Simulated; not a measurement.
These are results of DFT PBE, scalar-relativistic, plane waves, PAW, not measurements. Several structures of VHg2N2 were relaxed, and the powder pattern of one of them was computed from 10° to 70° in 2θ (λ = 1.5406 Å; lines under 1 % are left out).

Cu Kα1 powder pattern (kinematic, no thermal factors).
| 2θ (°) | relative intensity |
| --- | --- |
| 13.88 | 100 |
| 23.97 | 2 |
| 27.80 | 2 |
| 27.98 | 44 |
| 34.15 | 43 |
| 37.03 | 54 |
| 37.16 | 1 |
| 42.52 | 8 |
| 44.71 | 44 |
| 49.07 | 20 |
| 51.25 | 17 |
| 55.62 | 15 |
| 57.43 | 23 |
| 57.82 | 5 |
| 66.91 | 9 |
| 68.89 | 14 |

Problem. Which structure gives it?
A. Space group I4/mmm (No. 139), tetragonal, a = 3.844 Å, c = 10.676 Å. V has 2 N at 1.79 Å and 8 Hg at 3.05 Å; Hg is surrounded by 1 N at 2.17 Å, 4 N at 2.75 Å, 1 Hg at 2.76 Å and 4 V at 3.05 Å; around N lie 1 V at 1.79 Å and 1 Hg at 2.17 Å.
B. Space group Amm2 (No. 38), orthorhombic, a = 3.101 Å, b = 3.065 Å, c = 18.698 Å. V is surrounded by 4 N at 1.82–1.83 Å; Hg on its first site is surrounded by 1 N at 2.39 Å and 5 Hg at 2.93–3.10 Å; around N on its first site lie 2 V at 1.83 Å and 2 Hg at 2.59 Å; 2 more sites not described.
C. Space group P4mm (No. 99), tetragonal, a = 3.685 Å, c = 6.673 Å. V has 4 N at 1.86 Å, 1 Hg at 2.76 Å and 4 Hg at 3.39 Å; Hg on its first site is surrounded by 1 V at 2.76 Å, 4 Hg at 3.13 Å and 4 N at 3.14 Å; N is surrounded by 2 V at 1.86 Å, 4 N at 2.61 Å and 4 Hg at 3.02–3.14 Å; 1 more site not described.
D. Space group P-4m2 (No. 115), tetragonal, a = 3.710 Å, c = 6.374 Å. Around V lie 4 N at 1.93 Å; around Hg on its first site lie 4 Hg at 2.62 Å; around N lie 2 V at 1.93 Å; 1 more site not described.

Solution. D. Its strongest line, at 2θ = 13.88°, has d = λ/(2 sin θ) = 6.374 Å and is the (0 0 1) reflection of the conventional P-4m2 cell with a = 3.710 Å, c = 6.374 Å. The others have their strongest lines at 32.9° (A); 29.5° (B); 36.3° (C).

The cells needn't be stable.
